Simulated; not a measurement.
All numbers below come from an electronic-structure code, DFT PBE, scalar-relativistic, plane waves, PAW. All cells share a 420 eV cutoff and Γ-centred k meshes spaced at most about 0.3 Å⁻¹ (2π included). No spin polarisation.

Temperature and zero-point effects are left out.

Two forms of RbNa3Te2 were relaxed alike.

A.

```
Rb Na Te
1.0
     5.25533    0.00000    0.00000
    -2.62766    4.55125    0.00000
     0.00000    0.00000    8.62709
Rb Na Te
1 3 2
Direct
  0.00000 0.00000 0.00000
  0.33333 0.66667 0.34062
  0.66667 0.33333 0.65938
  0.00000 0.00000 0.50000
  0.33333 0.66667 0.71581
  0.66667 0.33333 0.28419
```

B.

```
Rb Na Te
1.0
     3.37240    1.94705    8.29751
    -3.37240    1.94705    8.29751
     0.00000   -3.89411    8.29751
Rb Na Te
1 3 2
Direct
  0.00000 0.00000 0.00000
  0.00000 0.00000 0.50000
  0.50000 0.00000 0.00000
  0.00000 0.50000 0.00000
  0.74568 0.74568 0.74568
  0.25432 0.25432 0.25432
```

Question: Which is lower in energy, and by how much?

Answer: A is lower, by 0.36 eV/atom. A has space group P-3m1 (No. 164), 34.4 Å³/atom and a gap of 1.69 eV on its mesh; B has space group R-3m (No. 166), 54.5 Å³/atom and a gap of 1.41 eV. Counting Te atoms around Na and Rb (those within 1.25 times the shortest such distance or 1.15 times the sum of covalent radii, 1.27 where that leaves under three; the shortest distance is added where it exceeds 1.18 times the sum of covalent radii; a slash parts the counts of unlike sites), A has Rb 6, Na 4/6 and B has Rb 6 from 4.4 Å, Na 2. The denser one is the lower, and pressure would at first widen the difference. In A, Rb is surrounded by 6 Te at 3.90 Å and 8 Na at 4.22–4.31 Å; Na on a site of symmetry 3m is surrounded by 4 Te at 3.07–3.24 Å, 3 Na at 3.33 Å, 3 Na at 4.09 Å and 3 Rb at 4.22 Å; Te is surrounded by 4 Na at 3.07–3.24 Å, 3 Na at 3.56 Å and 3 Rb at 3.90 Å; 1 more site not described. In B, Rb is surrounded by 6 Te at 4.36 Å and 6 Na at 4.58 Å; Na is surrounded by 2 Te at 2.92 Å, 4 Na at 3.37 Å and 2 Rb at 4.58 Å; Te is surrounded by 3 Na at 2.92 Å and 3 Rb at 4.36 Å. Both come from invented guesses. Checks on A: no imaginary mode on a 2×2×1 q mesh.

These runs have no spin–orbit coupling, which can matter for Te. Kohn–Sham gaps at this level usually fall short of measured ones. The missing spin–orbit coupling can work the other way here. Cells relaxed within their symmetry can be saddle points.
